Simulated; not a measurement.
# Li started on a Si site and a N vacancy, 1.74 Å apart on the ideal sites in β-Si3N4, 41 atoms, charge 0 (first site at 0.232, 0.406, 0.417 in fractions of the cell)

All numbers come from an electronic-structure code (PAW, plane waves, no spin–orbit coupling) at the single k point (¼, ¼, ¼) without its symmetry partners. The atoms were relaxed with PBEsol in a fixed cell; other functionals are single points on those atoms unless said otherwise. The valence top and gap of the host come from its small cell on a dense mesh, with the band extrema sought between the mesh points, lined up by the mean potential, PBEsol gap 4.19 eV, HSE06 gap 5.76 eV, r²SCAN gap 4.98 eV.

Relaxed structure:

```
Si Li N
1.0
     7.62472    0.00000    0.00000
    -3.81236    6.60320    0.00000
     0.00000    0.00000    8.73130
Si Li N
17 1 23
Cartesian
  -1.5832 5.0387 0.7321
  -1.5980 5.0880 3.6386
  -1.5840 5.0397 6.5450
  0.2450 2.6620 0.7380
  0.2432 2.6630 6.5364
  1.3814 5.4335 0.7100
  1.3134 5.4449 3.6382
  1.3792 5.4329 6.5667
  5.2499 1.4932 1.9516
  5.2469 1.4917 5.3265
  5.3753 1.5552 8.0039
  3.5710 3.9504 2.1895
  3.5709 3.9522 5.0872
  3.5977 3.9204 8.0031
  2.3248 1.1181 2.1771
  2.3222 1.1199 5.0990
  2.3937 1.1180 8.0032
  0.5256 2.8318 3.6395
  0.0197 4.3884 0.7039
  -0.0511 4.5373 3.6336
  0.0166 4.3900 6.5722
  3.7672 2.2043 2.2168
  3.7664 2.2059 5.0598
  3.7768 2.1926 8.0029
  2.4827 0.1560 0.7232
  2.3320 0.2163 3.6384
  2.4811 0.1568 6.5524
  6.2122 2.0585 0.6945
  6.2068 2.0617 6.5819
  2.7860 4.4246 0.7210
  2.7586 4.4502 3.6383
  2.7861 4.4273 6.5558
  1.4744 6.4289 2.1770
  1.4717 6.4279 5.1000
  1.4380 6.4169 8.0045
  -2.4511 4.5914 2.1822
  -2.4516 4.5926 5.0939
  -2.4387 4.6066 8.0039
  1.0132 2.0967 2.0699
  1.0120 2.0983 5.2057
  0.9830 2.1230 8.0031
```

Chemical potentials μ are those of reference phases of the elements at zero temperature by the same functional (the usual solids, diamond for C, grey Sn, and the molecules H2, N2, O2, F2, Cl2, Br2 and S8).

| functional | E(defect) − E(host) − Σ nμ + q·E_VBM (eV) | monopole (eV) | alignment (eV) | formation energy at E_F = VBM (eV) | moment (μB) | wall time, shared host |
| --- | --- | --- | --- | --- | --- | --- |
| PBEsol | 8.76 | 0.00 | 0.00 | 8.76 | 0 (no spin) | 24 s on NVIDIA H100 (relaxation) |
| HSE06 | 9.14 | 0.00 | 0.00 | 9.14 | 0 (no spin) | 36 s on NVIDIA H100 |
| r²SCAN | 9.10 | 0.00 | 0.00 | 9.10 | 0 (no spin) | 12 s on NVIDIA H100 |

HSE06 one-electron levels near the gap (the ten most localised at most), from the host's valence top:

| level (eV) | spin | filling | atoms sharing it | element of the atom with most weight |
| --- | --- | --- | --- | --- |
| -0.21 | both | 2.00 | 7.6 | N |
| -0.08 | both | 2.00 | 8.5 | N |
| 0.33 | both | 2.00 | 3.6 | N |
| 1.70 | both | 0.00 | 7.6 | Si |
| 4.13 | both | 0.00 | 5.9 | Si |
| 5.74 | both | 0.00 | 17.0 | spread |

r²SCAN one-electron levels near the gap (the ten most localised at most), from the host's valence top:

| level (eV) | spin | filling | atoms sharing it | element of the atom with most weight |
| --- | --- | --- | --- | --- |
| -0.23 | both | 2.00 | 8.2 | N |
| -0.10 | both | 2.00 | 8.7 | N |
| 0.31 | both | 2.00 | 3.5 | N |
| 0.93 | both | 0.00 | 8.5 | Si |
| 3.28 | both | 0.00 | 5.9 | Si |
| 4.94 | both | 0.00 | 16.9 | spread |

All elements are taken at their own reference at once; growth conditions shift these energies, within the limits that competing phases set.

One k point and a cell of this size can leave errors of several tenths of an eV in such numbers.
